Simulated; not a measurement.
# OsF3 (ReO3-type structure)

The computed numbers are results of PBE, scalar-relativistic (collinear spin) in a plane-wave PAW code at 420 eV, 10×10×10 k-mesh, Gaussian smearing of 0.05 eV. The datasets are the program's generated set soft_2.

```xyz
4
Lattice="4.0302 0.0000 0.0000 0.0000 4.0302 0.0000 0.0000 0.0000 4.0302" Properties=species:S:1:pos:R:3 pbc="T T T"
Os    0.0000    0.0000    0.0000
F     2.0151    0.0000    0.0000
F     0.0000    0.0000    2.0151
F     0.0000    2.0151    0.0000
```

The cell came from substitution into a structure type; no database entry of this phase was matched, which doesn't show that none exists. The ideal cubic cell shuts out tilts of the octahedra, which such structures often take.

Magnetic state: ferromagnetic, site spin moments Os 0.14 μB.

The geometry was relaxed with PBE and stays fixed; the gap of the first row includes a band path, the others are on their meshes. A negative pressure means that the level wants a smaller cell.

```csv
level,k-mesh,gap (eV),P (GPa),largest spin moment (μB),rough cost (core-min)
PBE,10×10×10,metal,0.0,0.14,–
PBEsol,10×10×10,metal,-4.5,0.14,–
r²SCAN,"10×10×10, 500 eV",metal,-2.1,0.55,0.6
```

Question: And under LDA (10×10×10): gap, the largest spin moment, pressure?

Answer: Gap zero (metallic), pressure -8.4 GPa, largest spin moment 0.11 μB.

Question: Give the gap, the largest spin moment and the pressure for PBE with spin–orbit coupling, moments started along [001] (10×10×10).

Answer: Gap zero (metallic), pressure 2.1 GPa, largest spin moment 0.00 μB; cost of the order of 6 core-minutes.

**Why the levels differ.**

The pressures rise from LDA over PBEsol to PBE. The gradient terms favour an uneven density and so weaken the binding; PBEsol's are smaller than PBE's, and LDA has none.

Site moments are integrated over atomic spheres, and over Gaussian weights of 0.5 Å with spin–orbit coupling, which catches less, so rows with and without it don't compare exactly; the coupling itself also lowers spin moments.

So small a moment in a metal hangs on mesh and smearing, and semilocal functionals can overstate it, so the real crystal may have none.

Levels after the first row that show no cost went on from its state.

Pressures are a third of the stress tensor's trace; costs are rough, on shared cores (Arm Neoverse V2).
